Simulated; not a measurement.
**Energy, volume and coordination in MgZr₂O₃**

The calculation used an electronic-structure code, DFT PBE, scalar-relativistic, plane waves, PAW. All cells share a 420 eV cutoff and Γ-centred k meshes spaced at most about 0.3 Å⁻¹ (about 0.25 or finer for metals, 2π included). No spin polarisation.

Temperature and zero-point effects are left out. Rows are sorted by volume; energies count from the lowest form computed. Coordination counts O atoms around Mg and Zr (those within 1.25 times the shortest such distance or 1.15 times the sum of covalent radii; the shortest distance is added where it is long for a bond).

| row | form | source | atoms | coordination | V (Å³/atom) | gap on mesh (eV) | ΔE (meV/atom) |
| --- | --- | --- | --- | --- | --- | --- | --- |
| 1 | P-3m1 | invented | 6 | Mg 6, Zr 6 | 11.3 | 0 | 0 |
| 2 | Immm | invented | 6 | Mg 6, Zr 6 | 11.4 | 0 | 24 |
| 3 | C2/m | invented | 12 | Mg 6, Zr 6 | 11.4 | 0 | 21 |
| 4 | P-62m | invented | 6 | Mg 3, Zr 6 | 13.0 | 0 | 93 |
| 5 | P-3m1 | invented | 6 | Mg 2, Zr 6 | 13.7 | 0 | ? |
| 6 | I4/mmm | invented | 6 | Mg 4 from 2.5 Å, Zr 5 | 14.3 | 0 | 150 |

The cell of row 5:

```cif
data_structure
_symmetry_space_group_name_H-M 'P 1'
_symmetry_Int_Tables_number 1
_cell_length_a 3.1876
_cell_length_b 3.1876
_cell_length_c 9.3613
_cell_angle_alpha 90.000
_cell_angle_beta 90.000
_cell_angle_gamma 120.000
_cell_volume 82.37
loop_
_atom_site_label
_atom_site_type_symbol
_atom_site_fract_x
_atom_site_fract_y
_atom_site_fract_z
_atom_site_occupancy
Mg1 Mg 0.00000 0.00000 0.50000 1
Zr1 Zr 0.66667 0.33333 0.84800 1
Zr2 Zr 0.33333 0.66667 0.15200 1
O1 O 0.00000 0.00000 0.72287 1
O2 O 0.00000 0.00000 0.00000 1
O3 O 0.00000 0.00000 0.27713 1
```

Task: Estimate the missing energy, and say where the row ranks.

Result: 80 meV/atom, which puts it above row 2 and below row 4. Counting O atoms around Mg and Zr, row 5 has Mg 2, Zr 6 and the lowest form (row 1) has Mg 6, Zr 6.

An observed structure of this formula, if there is one, may be missing.

The k mesh leaves some 4 meV/atom of noise in the energy of each metallic cell. Cells relaxed within their symmetry can be saddle points. Some structure types and database cells were kept out of the candidates from the start, so a known form may be missing.
